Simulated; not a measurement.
Below is a relaxed structure of Al₅CrN₆. The cell was found from a structure generator's guess, not taken from experiment.

These are results of an electronic-structure code, DFT PBE, scalar-relativistic, plane waves, PAW, not measurements. Cutoff 420 eV, Γ-centred mesh, Gaussian smearing, collinear spin.

```yaml
crystal:
  lattice:
    - [2.89157, 0.00000, 0.00000]
    - [0.00000, 4.10123, 0.00000]
    - [0.00000, 0.00000, 8.67289]
  atoms:
    - { symbol: Al, position: [0.00000, 0.00000, 0.16522] }
    - { symbol: Al, position: [0.50000, 0.50000, 0.33288] }
    - { symbol: Al, position: [0.50000, 0.50000, 0.66712] }
    - { symbol: Al, position: [0.00000, 0.00000, 0.83478] }
    - { symbol: Al, position: [0.50000, 0.50000, 0.00000] }
    - { symbol: Cr, position: [0.00000, 0.00000, 0.50000] }
    - { symbol: N, position: [0.00000, 0.50000, 0.50000] }
    - { symbol: N, position: [0.50000, 0.00000, 0.67179] }
    - { symbol: N, position: [0.00000, 0.50000, 0.83398] }
    - { symbol: N, position: [0.50000, 0.00000, 0.00000] }
    - { symbol: N, position: [0.00000, 0.50000, 0.16602] }
    - { symbol: N, position: [0.50000, 0.00000, 0.32821] }
```

Formation energies are uncorrected and refer to the elements' standard structures at the same level (N₂ as a molecule).

Q: Find its symmetry and describe it.

A: Pmmm (No. 47), with Al and Cr ordered on rock salt sites. Conventional cell: a = 2.892 Å, b = 4.101 Å, c = 8.673 Å. Around Al on a site of symmetry mm2 lie 6 N at 2.02–2.05 Å; Al on a second site of symmetry mm2 has 6 N at 2.05 Å; Cr has 6 N at 2.05–2.08 Å; N on a site of symmetry mmm is surrounded by 4 Al at 2.05 Å and 2 Cr at 2.05 Å; 4 more sites not described.

Q: What is its formation energy per atom?

A: −1.046 eV/atom. A negative formation energy is needed for stability but isn't enough: competing phases decide.

Q: Is it a metal?

A: No, the gap on the 12×10×4 mesh is 0.29 eV.

Q: Which magnetic moments does it keep?

A: 0.25 μB per atom net, the space between the atoms included; by site: Cr 2.3 μB.

The last run used collinear spin, a 12×10×4 mesh (in the run's order of axes) for its 12-atom cell and Gaussian smearing of 0.01 eV. Kohn–Sham gaps at this level usually fall short of measured ones. Another magnetic order may lie lower. Small gaps are read on the mesh alone, and bands can cross between its points. A structure relaxed within its symmetry needn't be a true minimum.

Wall times with 12 atoms in the input, where recorded: PBE single point, 76 s; PBE cell relaxation (2 runs), 8.5 to 11 min each. They ran on one thread of Intel Xeon at 2.5 GHz (Skylake/Cascade Lake). Launch command: `dft run input.yaml --threads 1 --pin off --max-ram 2560MiB --backend cpu --events-out ev --progress --plain --runs-dir out`. Each time covers all that its run computed. The hosts were shared, so the times are rough. The program was a development build.
